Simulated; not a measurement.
# TlBiSe2: the cell at several levels of theory

An exercise on one series of results from a longer session: the logs are not shown, and one member is left open.

The runs shown are made with an electronic-structure code. PAW datasets, plane waves, zero pressure. All values are calculated for a non-magnetic cell, which may be hypothetical.

### The system as given

This is the cell as the run starts from it, not yet at rest; its lengths are not the crystal's.

The symmetry is R-3m (No. 166, trigonal); conventional cell a = 3.933 Å, c = 19.269 Å, 21.51 Å³ an atom. Near Tl stand 6 Se at 2.78 Å; near Bi stand 6 Se at 2.78 Å; near Se stand 3 Tl at 2.78 Å and 3 Bi at 2.78 Å.

Structure file:

```cif
data_structure
_symmetry_space_group_name_H-M 'R-3m:H'
_symmetry_Int_Tables_number 166
_cell_length_a 3.9333
_cell_length_b 3.9333
_cell_length_c 19.2691
_cell_angle_alpha 90.000
_cell_angle_beta 90.000
_cell_angle_gamma 120.000
_cell_volume 258.17
loop_
_atom_site_label
_atom_site_type_symbol
_atom_site_symmetry_multiplicity
_atom_site_Wyckoff_symbol
_atom_site_fract_x
_atom_site_fract_y
_atom_site_fract_z
_atom_site_occupancy
Tl1 Tl 3 a 0.00000 0.00000 0.00000 1
Bi1 Bi 3 b 0.66667 0.33333 0.83333 1
Se1 Se 6 c 0.33333 0.66667 0.91667 1
```

The first run:

Input file input.yaml:

```yaml
crystal:
  lattice:
    - [1.9666414423, 1.1354409661, 6.4230240541]
    - [-1.9666414423, 1.1354409661, 6.4230240541]
    - [0.0, -2.2708819322, 6.4230240541]
  atoms:
    - { symbol: Tl, position: [1.0, 0.0, 0.0] }
    - { symbol: Bi, position: [0.5, 0.5, 0.5] }
    - { symbol: Se, position: [0.25, 0.25, 0.25] }
    - { symbol: Se, position: [0.75, 0.75, 0.75] }
kpoints:
  mp_grid: { grid: [8, 8, 8] }
hamiltonian:
  xc: pbe
scf:
  occupations: { method: fermi_dirac, width: 0.02 }
relax:
  f_tol: 0.005
  cell: {}
```

Started as:

```sh
> dft run input.yaml --threads 4 --pin off --max-ram 7372MiB --backend cpu --events-out ev --progress --plain --runs-dir out
```

Among the steps run: Relaxation with PBE; r2SCAN: cell and atoms; PBEsol: cell and atoms; Relaxing with LDA; Relaxation with HSE06.

One of the session's tables, all rows but one given; the rest of the session is left out.

```
 level  a (Å)   c (Å)  volume (Å³/atom)
   PBE  4.318  22.911            30.825
r2SCAN  4.278  22.816            30.139
PBEsol      ?       ?                 ?
   LDA  4.206  21.703            27.704
 HSE06  4.272  22.774            30.002
```

Q: Estimate the row for PBEsol from the others.

**Answer.** a (Å): 4.241; c (Å): 22.120; volume (Å³/atom): 28.707. In the column «a (Å)» it lies between LDA (4.206) and HSE06 (4.272).

In words: The first relaxation changed the volume by +43.3 % from the start. The volume runs from LDA (least) to PBE (most), a spread of 11.3 %, or 3.6 % in length if all axes shared it alike. The meshes differ: PBE 8×8×8, r2SCAN 6×6×6, PBEsol 6×6×6, LDA 6×6×6, HSE06 4×4×4.

Wall-clock times with 4 atoms in the input: LDA relaxation, 13 s; PBEsol relaxation, 14 s; r2SCAN relaxation, 25 s; PBE relaxation, 35 s; HSE06 relaxation, 2 min. They ran on 4 threads of Arm Neoverse V1. The times give a sense of scale, and aren't a controlled comparison. The hosts were shared with other jobs. The program was a development build.
